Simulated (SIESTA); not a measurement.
Crystal: B.

```
B
1.0
     2.34611    0.00000    0.00000
     0.00000    2.34611    0.00000
     0.00000    0.00000    1.58579
B
1
Direct
  0.50000 0.50000 0.50000
```

The cell was built by a generator and needn't be a form met in nature.

```yaml
Program: SIESTA 5.4.2
Task: relaxation of cell and atoms
Functional: vdW-DF2
Potentials_or_basis: PseudoDojo 0.4 standard (PBE files)
Basis: DZP (energy shift 0.003 Ry)
Grid_cutoff: 500 Ry
Energy_shift: 0.003 Ry
k_mesh: 11 × 11 × 16
Occupations: fermi-dirac, width 0.05 eV
Spin: no spin polarisation
```

At the start: pressure 10.5 GPa; volume 8.73 Å³/atom.

How do energy, volume and symmetry change on relaxing?

Over 20 steps the energy falls by 65.7 meV/atom and the volume is 10.96 Å³/atom (+25.6 %); space group P4/mmm (No. 123, to 0.05 Å).

The path:
```csv
step,energy change (eV),largest force (eV/Å),pressure (GPa),volume (Å³)
1,0.0000,0.0000,10.47,8.73
2,-0.0185,0.0000,6.91,9.01
3,-0.0388,0.0000,2.62,9.43
4,-0.0485,0.0000,-1.28,9.86
5,-0.0494,0.0000,-4.52,10.31
6,-0.0498,0.0000,-3.73,10.19
7,-0.0627,0.0000,0.84,10.40
8,-0.0569,0.0000,5.86,10.59
9,-0.0627,0.0000,1.55,10.42
10,-0.0648,0.0000,-0.47,10.85
11,-0.0640,0.0000,-2.32,11.28
12,-0.0649,0.0000,-0.70,10.90
13,-0.0635,0.0000,0.27,11.22
14,-0.0655,0.0000,-0.45,10.97
15,-0.0653,0.0000,0.68,10.86
16,-0.0655,0.0000,-0.04,10.93
17,-0.0657,0.0000,0.16,10.95
18,-0.0656,0.0000,0.11,10.94
19,-0.0657,0.0000,-0.07,10.97
20,-0.0657,0.0000,0.00,10.96
```

Final structure:
```yaml
crystal:
  lattice:
    - [2.62491, 0.00000, 0.00000]
    - [0.00000, 2.62491, 0.00000]
    - [0.00000, 0.00000, 1.59084]
  atoms:
    - { symbol: B, position: [0.50000, 0.50000, 0.50000] }
```

Caveat: the volume moved by over 15 %; the potentials were made for another functional, which shifts forces and pressure; the basis of atomic orbitals isn't converged, which shifts pressures, moduli and gaps.

The vdW-DF2 cell relaxation behind this took 5.6 min on one thread of Intel Xeon 6975P-C (Granite Rapids). The command was `siesta < B.fdf > B.out 2>&1`. The host was shared with other jobs, which can slow a run.
